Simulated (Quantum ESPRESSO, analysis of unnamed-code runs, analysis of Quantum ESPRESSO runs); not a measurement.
## Reproducing a measured local vibrational mode: S on a Se site in ZnSe (Quantum ESPRESSO)

How near does this set-up come to the measured local vibrational mode? Subject: S on a Se site in ZnSe. Set-up: PBE, GBRV 1.5 PBE, 32-site cell, PBE lattice, k: 2x2x2 shifted. The model is a cell of 32 host atoms with 1 Se taken out and 1 S put in. The frequencies come from force constants among the defect atom and its neighbours, with the masses of the isotopes named. A local or semilocal functional is the cheapest first rung.

**The experiment.** Threefold local mode of S: 297 cm⁻¹, by Infrared reflectivity with Kramers-Kronig analysis (ZnSe with ~1% S) (“Optical Studies of Lattice Vibration in II-VI Semiconducting Compounds”, 1968, M. Balkanski). The runs below try to reproduce this.

Program: Quantum ESPRESSO 7.5. Level of theory: Quantum ESPRESSO plane-wave DFT, PBE, GBRV 1.5 PBE potentials; relaxation of all atoms of a defect supercell. Results are calculated unless marked as measured.

### Step 1. The starting structure

The cell holds 32 atoms: 16 Zn, 15 Se and 1 S. Cell: a = 9.922 Å, b = 9.922 Å, c = 9.922 Å, α = 109.5°, β = 109.5°, γ = 109.5°. It derives from ZnSe (space group F-43m). Nearest the centre at fractional (0.500, 0.750, 0.500): S28 at 0.00 Å, Zn16 at 2.48 Å, Zn7 at 2.48 Å, Zn12 at 2.48 Å, Zn9 at 2.48 Å, Se25 at 4.05 Å, Se21 at 4.05 Å, Se30 at 4.05 Å.

The host's primitive cell comes from a first run (Quantum ESPRESSO plane-wave DFT, PBE, GBRV 1.5 PBE potentials; relaxation of cell and atoms of a defect-free cell): vectors of 4.051, 4.051 and 4.051 Å. That is 23.50 Å³ an atom, 3.3 % over the diffraction cell's volume. The supercell is built on it.

### Step 2. Relaxation, charge 0

Every later number rests on the structure around the defect, so the atoms are relaxed at the host's lattice first.

Contents of pw.in:

```
&CONTROL
  calculation = 'relax'
  prefix = 'pwscf'
  outdir = './tmp'
  pseudo_dir = './pseudo'
  tprnfor = .true.
  disk_io = 'low'
  nstep = 70
  forc_conv_thr = 0.00039
  etot_conv_thr = 0.0001
/
&SYSTEM
  ibrav = 0
  nat = 32
  ntyp = 3
  ecutwfc = 45
  ecutrho = 360
  nbnd = 212
  occupations = 'smearing'
  smearing = 'fd'
  degauss = 0.00073499
/
&ELECTRONS
  conv_thr = 3d-08
  electron_maxstep = 100
  mixing_beta = 0.5
/
&IONS
  ion_dynamics = 'bfgs'
/
ATOMIC_SPECIES
Zn    65.3800 zn_pbe_v1.uspp.F.UPF
Se    78.9710 se_pbe_v1.uspp.F.UPF
S     32.0600 s_pbe_v1.4.uspp.F.UPF
CELL_PARAMETERS angstrom
  -5.7286780755    5.7286780755   -5.7286780755
   5.7286780755    5.7286780755    5.7286780755
   5.7286780755   -5.7286780755   -5.7286780755
ATOMIC_POSITIONS crystal
Zn     0.0000000000    0.0000000000    0.0000000000
Zn     0.0000000000    0.2500000000    0.7500000000
Zn     0.0000000000    0.5000000000    0.5000000000
Zn     0.0000000000    0.7500000000    0.2500000000
Zn     0.2500000000    0.0000000000    0.7500000000
Zn     0.2500000000    0.2500000000    0.5000000000
Zn     0.2500000000    0.5000000000    0.2500000000
Zn     0.2500000000    0.7500000000    0.0000000000
Zn     0.5000000000    0.0000000000    0.5000000000
Zn     0.5000000000    0.2500000000    0.2500000000
Zn     0.5000000000    0.5000000000    0.0000000000
Zn     0.5000000000    0.7500000000    0.7500000000
Zn     0.7500000000    0.0000000000    0.2500000000
Zn     0.7500000000    0.2500000000    0.0000000000
Zn     0.7500000000    0.5000000000    0.7500000000
Zn     0.7500000000    0.7500000000    0.5000000000
Se     0.0000000000    0.0000000000    0.7500000000
Se     0.0000000000    0.2500000000    0.5000000000
Se     0.0000000000    0.5000000000    0.2500000000
Se     0.0000000000    0.7500000000    0.0000000000
Se     0.2500000000    0.0000000000    0.5000000000
Se     0.2500000000    0.2500000000    0.2500000000
Se     0.2500000000    0.5000000000    0.0000000000
Se     0.2500000000    0.7500000000    0.7500000000
Se     0.5000000000    0.0000000000    0.2500000000
Se     0.5000000000    0.2500000000    0.0000000000
Se     0.5000000000    0.5000000000    0.7500000000
S      0.5000000000    0.7500000000    0.5000000000
Se     0.7500000000    0.0000000000    0.0000000000
Se     0.7500000000    0.2500000000    0.7500000000
Se     0.7500000000    0.5000000000    0.5000000000
Se     0.7500000000    0.7500000000    0.2500000000
K_POINTS automatic
2 2 2 1 1 1
```

The run is started by

```
> OMP_NUM_THREADS=1 mpirun -n 4 pw.x -nk 2 -in pw.in > pw.out
```

The program printed:

```text
This program is part of the open-source Quantum ESPRESSO suite
     for quantum simulation of materials; please cite
         "P. Giannozzi et al., J. Phys.:Condens. Matter 21 395502 (2009);
         "P. Giannozzi et al., J. Phys.:Condens. Matter 29 465901 (2017);
         "P. Giannozzi et al., J. Chem. Phys. 152 154105 (2020);
          URL
     in publications or presentations arising from this work. More details at

     Message from routine setup:
     using ibrav=0 with symmetry is DISCOURAGED, use correct ibrav instead

     K-points division:     npool     =       2
     Subspace diagonalization in iterative solution of the eigenvalue problem:
     a serial algorithm will be used

     --------------------
     sticks:   dense  smooth     PW     G-vecs:    dense   smooth      PW
     Min        4756    2373    633               292956   103417   14432
     Max        4757    2374    634               292957   103418   14435
     Sum        9513    4747   1267               585913   206835   28867

     Using Slab Decomposition

     bravais-lattice index     =            0
     lattice parameter (alat)  =      18.7505  a.u.
     unit-cell volume          =    5074.8107 (a.u.)^3
     number of atoms/cell      =           32
     number of atomic types    =            3
     number of electrons       =       416.00
     number of Kohn-Sham states=          212
     kinetic-energy cutoff     =      45.0000  Ry
     charge density cutoff     =     360.0000  Ry
     scf convergence threshold =      3.0E-08
     mixing beta               =       0.5000
     number of iterations used =            8  plain     mixing
     energy convergence thresh.=      1.0E-04
     force convergence thresh. =      3.9E-04
     Exchange-correlation=  SLA  PW   PBX  PBC
                           (   1   4   3   4   0   0   0)
     nstep                     =           70

     celldm(1)=  18.750546  celldm(2)=   0.000000  celldm(3)=   0.000000
     celldm(4)=   0.000000  celldm(5)=   0.000000  celldm(6)=   0.000000

     crystal axes: (cart. coord. in units of alat)
               a(1) = (  -0.577350   0.577350  -0.577350 )
               a(2) = (   0.577350   0.577350   0.577350 )
               a(3) = (   0.577350  -0.577350  -0.577350 )

     reciprocal axes: (cart. coord. in units 2 pi/alat)
               b(1) = (  0.000000  0.866025 -0.866025 )
               b(2) = (  0.866025  0.866025 -0.000000 )
               b(3) = (  0.866025  0.000000 -0.866025 )

     PseudoPot. # 1 for Zn read from file:
     zn_pbe_v1.uspp.F.UPF
     Pseudo is Ultrasoft, Zval = 20.0
     Generated by new atomic code, or converted to UPF format
     Using radial grid of  943 points,  6 beta functions with:
                l(1) =   0
                l(2) =   0
                l(3) =   1
                l(4) =   1
                l(5) =   2
                l(6) =   2
     Q(r) pseudized with  8 coefficients,  rinner =    1.100   1.100   1.100
                                                       1.100   1.100

     PseudoPot. # 2 for Se read from file:
     se_pbe_v1.uspp.F.UPF
     Pseudo is Ultrasoft + core correction, Zval =  6.0
     Generated by new atomic code, or converted to UPF format
     Using radial grid of  877 points,  6 beta functions with:
                l(1) =   0
                l(2) =   0
                l(3) =   1
                l(4) =   1
                l(5) =   2
                l(6) =   2
     Q(r) pseudized with  8 coefficients,  rinner =    1.300   1.300   1.300
                                                       1.300   1.300

     PseudoPot. # 3 for S  read from file:
     s_pbe_v1.4.uspp.F.UPF
     Pseudo is Ultrasoft + core correction, Zval =  6.0
     Generated by new atomic code, or converted to UPF format
     Using radial grid of  907 points,  6 beta functions with:
                l(1) =   0
                l(2) =   0
                l(3) =   1
                l(4) =   1
                l(5) =   2
                l(6) =   2
     Q(r) pseudized with  8 coefficients,  rinner =    1.300   1.300   1.300
                                                       1.300   1.300

     atomic species   valence    mass     pseudopotential
     Zn               20.00    65.38000     Zn( 1.00)
     Se                6.00    78.97100     Se( 1.00)
     S                 6.00    32.06000     S ( 1.00)

     24 Sym. Ops. (no inversion) found (22 have fractional translation)

   Cartesian axes

     site n.     atom                  positions (alat units)
         1        Zn     tau(   1) = (   0.0000000   0.0000000   0.0000000  )
         2        Zn     tau(   2) = (   0.5773503  -0.2886751  -0.2886751  )
         3        Zn     tau(   3) = (   0.5773503   0.0000000   0.0000000  )
         4        Zn     tau(   4) = (   0.5773503   0.2886751   0.2886751  )
         5        Zn     tau(   5) = (   0.2886751  -0.2886751  -0.5773503  )
         6        Zn     tau(   6) = (   0.2886751   0.0000000  -0.2886751  )
         7        Zn     tau(   7) = (   0.2886751   0.2886751   0.0000000  )
         8        Zn     tau(   8) = (   0.2886751   0.5773503   0.2886751  )
         9        Zn     tau(   9) = (   0.0000000   0.0000000  -0.5773503  )
        10        Zn     tau(  10) = (   0.0000000   0.2886751  -0.2886751  )
        11        Zn     tau(  11) = (   0.0000000   0.5773503   0.0000000  )
        12        Zn     tau(  12) = (   0.5773503   0.2886751  -0.2886751  )
        13        Zn     tau(  13) = (  -0.2886751   0.2886751  -0.5773503  )
        14        Zn     tau(  14) = (  -0.2886751   0.5773503  -0.2886751  )
        15        Zn     tau(  15) = (   0.2886751   0.2886751  -0.5773503  )
        16        Zn     tau(  16) = (   0.2886751   0.5773503  -0.2886751  )
        17        Se     tau(  17) = (   0.4330127  -0.4330127  -0.4330127  )
        18        Se     tau(  18) = (   0.4330127  -0.1443376  -0.1443376  )
        19        Se     tau(  19) = (   0.4330127   0.1443376   0.1443376  )
        20        Se     tau(  20) = (   0.4330127   0.4330127   0.4330127  )
        21        Se     tau(  21) = (   0.1443376  -0.1443376  -0.4330127  )
        22        Se     tau(  22) = (   0.1443376   0.1443376  -0.1443376  )
        23        Se     tau(  23) = (   0.1443376   0.4330127   0.1443376  )
        24        Se     tau(  24) = (   0.7216878   0.1443376  -0.1443376  )
        25        Se     tau(  25) = (  -0.1443376   0.1443376  -0.4330127  )
        26        Se     tau(  26) = (  -0.1443376   0.4330127  -0.1443376  )
[...]
atom    9 type  1   force =     0.00039908    0.00039908    0.00039908
     atom   10 type  1   force =     0.00006955   -0.00052561   -0.00052561
     atom   11 type  1   force =     0.00006955    0.00052561    0.00052561
     atom   12 type  1   force =     0.00039908   -0.00039908   -0.00039908
     atom   13 type  1   force =    -0.00052561   -0.00006955    0.00052561
     atom   14 type  1   force =    -0.00006955    0.00052561   -0.00052561
     atom   15 type  1   force =    -0.00052561   -0.00052561    0.00006955
     atom   16 type  1   force =    -0.00039908    0.00039908   -0.00039908
[...]
Total force =     0.004421     Total SCF correction =     0.000034
     Energy error            =      8.3E-05 Ry
     Gradient error          =      6.2E-04 Ry/Bohr

     number of scf cycles    =   9
     number of bfgs steps    =   8

     energy             old  =   -8064.6676413634 Ry
     energy             new  =   -8064.6677242800 Ry

     CASE: energy            _new < energy            _old

     new trust radius        =       0.0059458794 bohr
     new conv_thr            =       0.0000000003 Ry

ATOMIC_POSITIONS (crystal)
Zn               0.0001622229        0.0009157793        0.0001622229
Zn               0.0001622229        0.2501622229        0.7509157793
Zn              -0.0001622229        0.5007535564        0.5000000000
Zn              -0.0001622229        0.7500000000        0.2507535564
Zn               0.2490842207       -0.0007535564        0.7492464436
Zn               0.2507535564        0.2498377771        0.5000000000
Zn               0.2591385889        0.5091385889        0.2591385889
Zn               0.2507535564        0.7500000000       -0.0001622229
Zn               0.5000000000       -0.0091385889        0.5000000000
Zn               0.5000000000        0.2498377771        0.2507535564
Zn               0.5000000000        0.5007535564       -0.0001622229
Zn               0.5000000000        0.7500000000        0.7408614111
Zn               0.7492464436       -0.0007535564        0.2490842207
Zn               0.7509157793        0.2501622229        0.0001622229
Zn               0.7492464436        0.4990842207        0.7492464436
Zn               0.7408614111        0.7500000000        0.5000000000
[...]
NEW-OLD atomic charge density approx. for the potential

     Self-consistent Calculation

     iteration #  1     ecut=    45.00 Ry     beta= 0.50
     Davidson diagonalization with overlap
     ethr =  1.00E-06,  avg # of iterations =  4.0

     Threshold (ethr) on eigenvalues was too large:
     Diagonalizing with lowered threshold

     Davidson diagonalization with overlap
     ethr =  2.59E-09,  avg # of iterations =  7.0

     total energy              =   -8064.66777853 Ry
     estimated scf accuracy    <       0.00001734 Ry

     iteration #  2     ecut=    45.00 Ry     beta= 0.50
     Davidson diagonalization with overlap
     ethr =  4.17E-09,  avg # of iterations =  3.0

     total energy              =   -8064.66778232 Ry
     estimated scf accuracy    <       0.00000499 Ry

     iteration #  3     ecut=    45.00 Ry     beta= 0.50
     Davidson diagonalization with overlap
     ethr =  1.20E-09,  avg # of iterations =  3.0

     total energy              =   -8064.66778339 Ry
     estimated scf accuracy    <       0.00000062 Ry

     iteration #  4     ecut=    45.00 Ry     beta= 0.50
     Davidson diagonalization with overlap
     ethr =  1.48E-10,  avg # of iterations =  3.5

     total energy              =   -8064.66778349 Ry
     estimated scf accuracy    <       0.00000010 Ry

     iteration #  5     ecut=    45.00 Ry     beta= 0.50
     Davidson diagonalization with overlap
     ethr =  2.29E-11,  avg # of iterations =  5.0

     total energy              =   -8064.66778350 Ry
     estimated scf accuracy    <          8.1E-09 Ry

     iteration #  6     ecut=    45.00 Ry     beta= 0.50
     Davidson diagonalization with overlap
     ethr =  1.94E-12,  avg # of iterations =  6.5

     total energy              =   -8064.66778351 Ry
     estimated scf accuracy    <          1.0E-09 Ry

     iteration #  7     ecut=    45.00 Ry     beta= 0.50
     Davidson diagonalization with overlap
     ethr =  2.47E-13,  avg # of iterations =  3.5

     End of self-consistent calculation

          k = 0.4330 0.4330-0.4330 ( 25876 PWs)   bands (ev):

  -119.2960-119.2960-119.2960-119.2960-119.2589-119.2589-119.2589-119.2589
  -119.2589-119.2589-119.2589-119.2589-119.2589-119.2589-119.2589-119.2589
[...]
8.4760   8.5341   8.5341   8.5341

          k = 0.0000 0.4330 0.0000 ( 25871 PWs)   bands (ev):

  -119.2960-119.2960-119.2960-119.2960-119.2590-119.2590-119.2589-119.2589
  -119.2589-119.2589-119.2589-119.2589-119.2589-119.2589-119.2589-119.2589
[...]
-0.1781  -0.1752  -0.1692  -0.1692  -0.1601  -0.1597  -0.1372  -0.1372
    -0.1346  -0.1295  -0.0136  -0.0136  -0.0126  -0.0103   0.0168   0.0205
     1.2631   1.2631   1.2693   1.3225   1.3225   1.3334   1.4217   1.4505
     1.4505   1.4634   1.8375   2.5394   2.5628   2.5628   2.5760   3.0166
     3.0166   3.0245   3.0749   3.5106   3.5106   3.5300   3.5881   4.0055
     4.0055   4.1167   4.1656   4.1656   4.2366   4.2478   4.2478   4.2520
     4.2729   4.2744   4.3026   4.3026   4.3305   4.5524   4.9331   4.9515
     4.9515   5.0022   5.0389   5.0389   5.0516   5.0766   5.4656   5.4656
     8.4161   9.0896   9.1631   9.1641

     the Fermi energy is     7.2538 ev

!    total energy              =   -8064.66778351 Ry
     estimated scf accuracy    <          8.9E-11 Ry
     smearing contrib. (-TS)   =       0.00000000 Ry
     internal energy E=F+TS    =   -8064.66778351 Ry

     The total energy is F=E-TS. E is the sum of the following terms:
     one-electron contribution =   -7585.56933304 Ry
     hartree contribution      =    3887.84928312 Ry
     xc contribution           =   -1129.42875778 Ry
     ewald contribution        =   -3237.51897581 Ry

     convergence has been achieved in   7 iterations

     Forces acting on atoms (cartesian axes, Ry/au):

[...]
atom   25 type  2   force =    -0.00002390   -0.00002233   -0.00002233
     atom   26 type  2   force =     0.00000000    0.00000000   -0.00000000
     atom   27 type  2   force =    -0.00002390    0.00002233    0.00002233
     atom   28 type  3   force =    -0.00000000   -0.00000000    0.00000000
     atom   29 type  2   force =    -0.00002233    0.00002390    0.00002233
     atom   30 type  2   force =    -0.00002233   -0.00002233   -0.00002390
     atom   31 type  2   force =     0.00002233   -0.00002390    0.00002233
     atom   32 type  2   force =     0.00002233   -0.00002233    0.00002390

     Total force =     0.001426     Total SCF correction =     0.000041
     Energy error            =      5.9E-05 Ry
     Gradient error          =      2.8E-04 Ry/Bohr

     bfgs converged in  10 scf cycles and   9 bfgs steps
     (criteria: energy <  1.0E-04 Ry, force <  3.9E-04 Ry/Bohr)

     End of BFGS Geometry Optimization

     Final energy             =   -8064.6677835084 Ry

     File ./tmp/pwscf.bfgs deleted, as requested
Begin final coordinates

ATOMIC_POSITIONS (crystal)
[...]
Se               0.5000000000       -0.0008939024        0.2516045408
Se               0.5000000000        0.2500000000        0.0000000000
Se               0.5000000000        0.5016045408        0.7491060976
S                0.5000000000        0.7500000000        0.5000000000
Se               0.7483954592       -0.0016045408       -0.0024984432
Se               0.7483954592        0.2475015568        0.7483954592
Se               0.7491060976        0.5016045408        0.5000000000
Se               0.7491060976        0.7500000000        0.2516045408
End final coordinates

=------------------------------------------------------------------------------=
   JOB DONE.
=------------------------------------------------------------------------------=
```

It took 27 min on 4 MPI ranks of Arm Neoverse V2, shared host; peak memory 3.3 GiB.

Step by step:

| step | energy less that of the first step (eV) |
| --- | --- |
| 0 | 0.0000 |
| 1 | -0.0200 |
| 2 | -0.0394 |
| 3 | -0.0634 |
| 4 | -0.0872 |
| 5 | -0.0960 |
| 6 | -0.0972 |
| 7 | -0.0982 |
| 8 | -0.0994 |
| 9 | -0.1002 |

The atoms that moved most (Å):

| atom | dx | dy | dz | length |
| --- | --- | --- | --- | --- |
| Zn9 | -0.052 | -0.052 | -0.052 | 0.091 |
| Zn7 | 0.052 | 0.052 | -0.052 | 0.091 |
| Zn16 | 0.052 | -0.052 | 0.052 | 0.091 |
| Zn12 | -0.052 | 0.052 | 0.052 | 0.091 |
| Se22 | 0.014 | 0.014 | 0.004 | 0.021 |
| Se31 | 0.014 | 0.004 | 0.014 | 0.021 |
| Se27 | 0.004 | 0.014 | 0.014 | 0.021 |
| Se29 | -0.014 | -0.004 | 0.014 | 0.021 |

The relaxed structure:

```
CELL_PARAMETERS angstrom
-5.72868 5.72868 -5.72868
5.72868 5.72868 5.72868
5.72868 -5.72868 -5.72868
ATOMIC_POSITIONS crystal
Zn 0.00016 0.00092 0.00016
Zn 0.00016 0.25016 0.75092
Zn 0.99984 0.50075 0.50000
Zn 0.99984 0.75000 0.25075
Zn 0.24908 0.99925 0.74925
Zn 0.25075 0.24984 0.50000
Zn 0.25914 0.50914 0.25914
Zn 0.25075 0.75000 0.99984
Zn 0.50000 0.99086 0.50000
Zn 0.50000 0.24984 0.25075
Zn 0.50000 0.50075 0.99984
Zn 0.50000 0.75000 0.74086
Zn 0.74925 0.99925 0.24908
Zn 0.75092 0.25016 0.00016
Zn 0.74925 0.49908 0.74925
Zn 0.74086 0.75000 0.50000
Se 0.99750 0.99840 0.74840
Se 0.00000 0.25000 0.50000
Se 0.00250 0.50089 0.25089
Se 0.00000 0.75000 0.00000
Se 0.25160 0.99911 0.50000
Se 0.25089 0.25250 0.25089
Se 0.25089 0.50089 0.00250
Se 0.25160 0.75000 0.74911
Se 0.50000 0.99911 0.25160
Se 0.50000 0.25000 0.00000
Se 0.50000 0.50160 0.74911
S 0.50000 0.75000 0.50000
Se 0.74840 0.99840 0.99750
Se 0.74840 0.24750 0.74840
Se 0.74911 0.50160 0.50000
Se 0.74911 0.75000 0.25160
```

Neighbours of S28 at the end:

| atom | distance (Å) |
| --- | --- |
| Zn16 | 2.390 |
| Zn7 | 2.390 |
| Zn12 | 2.390 |
| Zn9 | 2.390 |
| Se30 | 4.031 |
| Se29 | 4.031 |
| Se27 | 4.031 |
| Se25 | 4.031 |
| Se24 | 4.031 |
| Se23 | 4.031 |
| Se21 | 4.031 |
| Se17 | 4.031 |
| Se31 | 4.031 |
| Se32 | 4.031 |
| Se19 | 4.031 |
| Se22 | 4.031 |

From the first step to the last the energy fell by 0.100 eV, and the largest move was 0.09 Å (Zn9 and 3 other atoms alike).

[end of part 1 of 2]

[Logs are printed without paths, hosts, clocks, repeated set-up lines and the standing remarks that a program may print on its own settings, such as how far it seeks lower states.]

[Hosts, paths, dates, database ids (printed as entryN), source tags and the programs' standing remarks are cut or masked in the printed files.]

[For some hosts the program warned that the k-mesh of the response run may be too coarse for force constants and the static dielectric constant; such warnings are not shown here.]
